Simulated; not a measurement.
## What DFT gives for ZrRh

```yaml
crystal:
  lattice:
    - [3.10792, 0.00000, 0.00000]
    - [0.00000, 3.10792, 0.00000]
    - [0.00000, 0.00000, 3.10792]
  atoms:
    - { symbol: Zr, position: [0.50000, 0.50000, 0.50000] }
    - { symbol: Rh, position: [0.00000, 0.00000, 0.00000] }
```

Single point with PBEsol, spin-orbit coupling. Cutoff 420 eV, PAW datasets, 11×11×11 Γ-centred k mesh, fermi-dirac filling (width 0.1 eV).

The state carries no moments; the state need not be the lowest.

Problem. What is the formation energy?

Solution. -0.54 eV an atom against the elements' usual phases (free molecules for gases, crystals otherwise, with no correction for O₂ or N₂), so it is bound against them; other compounds may still compete. Relaxing would lower it.

Problem. Give the Bader charges.

Solution. Bader charges in e: Zr +1.34, Rh -1.34. In the mean Zr gives up most and Rh takes most.

Problem. Metal or insulator?

Solution. It is a metal, with about 1.8 states/eV a cell as the mean within 0.25 eV of the Fermi level, mostly Zr d (50 %) and Rh d (39 %).

Problem. What does the stress say?

Solution. The pressure is 33.2 GPa (compression positive), so with the atoms held at these fractions the cell would first expand.

Origin: a known structure type with other elements, at an estimated volume, so it need not be a known compound. Caveats: started without moments under time reversal, so no moment could form; atoms or cell far from equilibrium.

Cost: 13 s on 2 threads of Intel(R) Xeon(R) Platinum 8488C (Sapphire Rapids), on a shared host, peak memory 0.58 GiB (start from a saved density). The time holds forces, stress, Bader, DOS, bands, ELF.
